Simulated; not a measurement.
All numbers below come from DFT PBE, scalar-relativistic, plane waves, PAW. Settings: cutoff 420 eV, Γ-centred meshes spaced at most about 0.3 Å⁻¹, and about 0.25 Å⁻¹ or finer for metals (2π included), Gaussian smearing. No spin polarisation.

Each guess is relaxed in cell and atoms at zero pressure, on a coarse mesh first where it starts far from rest and then on a converged one. The steps can't lower the symmetry of the start, but it can rise. Energies are static (0 K, no zero-point motion).

Two unrelaxed guesses for Ga2Te3Pd:

A.

```yaml
crystal:
  lattice:
    - [3.08132, 1.77900, 4.86132]
    - [-3.08132, 1.77900, 4.86132]
    - [0.00000, -3.55801, 4.86132]
  atoms:
    - { symbol: Ga, position: [0.62348, 0.62348, 0.62348] }
    - { symbol: Ga, position: [0.37652, 0.37652, 0.37652] }
    - { symbol: Te, position: [0.00000, 0.50000, 0.00000] }
    - { symbol: Te, position: [0.50000, 0.00000, 0.00000] }
    - { symbol: Te, position: [0.00000, 0.00000, 0.50000] }
    - { symbol: Pd, position: [0.00000, 0.00000, 0.00000] }
```

B.

```yaml
crystal:
  lattice:
    - [6.81439, 0.00000, 0.00000]
    - [-3.40720, 5.90144, 0.00000]
    - [0.00000, 0.00000, 3.76536]
  atoms:
    - { symbol: Ga, position: [0.33333, 0.66667, 0.00000] }
    - { symbol: Ga, position: [0.66667, 0.33333, 0.00000] }
    - { symbol: Te, position: [0.50000, 0.00000, 0.50000] }
    - { symbol: Te, position: [0.50000, 0.50000, 0.50000] }
    - { symbol: Te, position: [0.00000, 0.50000, 0.50000] }
    - { symbol: Pd, position: [0.00000, 0.00000, 0.00000] }
```

Question: Do they relax into the same structure? If not, which is lower?

Answer: No. A ends lower, by 0.52 eV/atom. A: R-3m at 26.6 Å³/atom → R-3m at 27.6 Å³/atom; B: P6/mmm at 25.2 Å³/atom → P6/mmm at 30.1 Å³/atom. Counting Te atoms around Ga and Pd (those within 1.25 times the shortest such distance or 1.15 times the sum of covalent radii, 1.27 where that leaves under three; the shortest distance is added where it exceeds 1.18 times the sum of covalent radii), the end of A has Ga 3, Pd 6 and the end of B has Ga 6, Pd 12 from 4.2 Å. End of A. Conventional cell: a = 7.668 Å, c = 9.753 Å. Around Ga lie 1 Ga at 2.79 Å, 3 Te at 2.89 Å and 1 Pd at 3.48 Å; Te has 2 Pd at 2.75 Å and 2 Ga at 2.89 Å; Pd is surrounded by 6 Te at 2.75 Å and 2 Ga at 3.48 Å. End of B. Conventional cell: a = 7.428 Å, c = 3.776 Å. Ga has 6 Te at 2.86 Å, 2 Ga at 3.78 Å, 3 Ga at 4.29 Å and 3 Pd at 4.29 Å; Te has 4 Ga at 2.86 Å, 6 Te at 3.71–3.78 Å and 4 Pd at 4.17 Å; Pd is surrounded by 2 Pd at 3.78 Å, 12 Te at 4.17 Å and 6 Ga at 4.29 Å.

Ends held by symmetry can be saddle points. Spin–orbit coupling, which can matter for Te, is left out.
